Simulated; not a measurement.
LuAlN2 as one 4-atom ordering (R-3m) on the rocksalt lattice, relaxed with r2SCAN, was run under altered settings. All numbers are computed, without spin polarisation but where a row says otherwise.

```yaml
crystal:
  lattice:
    - [1.57002, 0.90645, 5.06199]
    - [-1.57002, 0.90645, 5.06199]
    - [0.00000, -1.81290, 5.06199]
  atoms:
    - { symbol: Al, position: [0.00000, 0.00000, 0.00000] }
    - { symbol: Lu, position: [0.50000, 0.50000, 0.50000] }
    - { symbol: N, position: [0.25952, 0.25952, 0.25952] }
    - { symbol: N, position: [0.74048, 0.74048, 0.74048] }
```

The base run's other keys:
```yaml
kpoints:
  mp_grid: { grid: [4, 4, 4] }
hamiltonian:
  xc: hse06
scf:
  occupations: { method: fixed }
  n_extra_bands: 5
```

It takes 19 iterations with 833 plane waves at 420 eV and 13 k points, and leaves a mean stress of +0.62 GPa. The gap over this mesh is 1.737 eV. It ran on 4 threads of Arm Neoverse N1, with other jobs on the host.

Outcomes, with energy and stress as changes against the base:
```csv
setting,outcome,ΔF (meV/atom),Δ mean stress (GPa),gap on the mesh (eV),iterations,wall time
"PBE hybrid, exx coeff 1.0, unscreened",converged,–,-10.7,8.509,28,26 s
accuracy: high,converged,0.0,0.0,1.737,19,20 s
```
A dash marks a value that wasn't obtained or can't be compared. Stress is positive in compression. The base took 20 s.

- PBE hybrid, exx coeff 1.0, unscreened. That is 100 % exact exchange, at all ranges, against HSE06's 25 % screened at 0.208 1/Å. The mean stress moves by -10.7 GPa and the gap on the mesh by +6.772 eV (to 8.509). Totals of different functionals aren't comparable.

Within 1 meV an atom, 0.1 GPa and 0.005 eV of the base stay: accuracy: high.

The runs are scalar-relativistic, without spin-orbit coupling.

The program warns that its thresholds are loose for a hybrid's stress.

The meshes of the hybrids are coarse, so their gaps aren't converged to the digits shown.
